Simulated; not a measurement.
**What DFT gives for LiCuO**

```
O Li Cu
1.0
     0.00000    0.00000    4.23884
     4.02490   -4.02490    2.11942
     4.02490    4.02490   -2.11942
O Li Cu
4 4 4
Direct
  0.00000 0.29170 0.29170
  0.29170 0.70830 0.29170
  0.00000 0.70830 0.70830
  0.70830 0.29170 0.70830
  0.17360 0.32640 0.67360
  0.50000 0.32640 0.32640
  0.82640 0.67360 0.32640
  0.50000 0.67360 0.67360
  0.14830 0.00000 0.29660
  0.14830 0.70340 0.00000
  0.85170 0.00000 0.70340
  0.85170 0.29660 0.00000
```

Method: PBE, with U_eff = 2.36 eV on Cu d, U_eff = 4.65 eV on O p (all-electron-ortho-atomic projectors), collinear spin; PAW, plane waves to 420 eV, 5×5×5 Γ-centred mesh, fermi-dirac occupations (width 0.0792 eV), atoms fixed.

The state carries no moments; the state need not be the lowest.

(1) Which element gives electrons and which takes them?

(2) What does the stress say?

(3) Where is the largest force?

(4) What do density and ELF say about some of the short contacts?

(5) What is the band gap?

Origin: a known structure type with other elements, at an estimated volume, so it need not be a known compound. Caveats: the input typed no starting moments; atoms or cell far from equilibrium; the mesh misses a band edge that the path finds.

Results:

(1) Bader charges in e: Li +0.90, Cu +0.46, O -1.35. In the mean Li gives up most and O takes most.

(2) The pressure is 23.4 GPa (compression positive), so with the atoms held at these fractions the cell would first expand; the forces are large, so a full relaxation may end otherwise. The principal stresses -6.2, 38.2, 38.2 GPa differ, so its shape would change too.

(3) The largest is on O4 (and as large on other atoms): 6.70 eV/Å, components (0.00, -6.70, 0.00). It makes 134° with the line to a nearest neighbour, Cu12 at 1.66 Å.

(4) O–Cu at 1.66 Å: least valence density 1.38 e/Å³ and ELF 0.29 there. Li–O at 2.14 Å: least valence density 0.13 e/Å³ and ELF 0.02 there, a closed-shell (ionic or weak) contact. These are pseudo-fields; inside the PAW spheres they differ from the all-electron ones.

(5) The gap is 1.50 eV, indirect or between spins (the least direct gap found is 2.00 eV).

The run behind this (12 atoms in its input) took 87 s (wall time) on 2 threads (processor not recorded). The program was a development build.
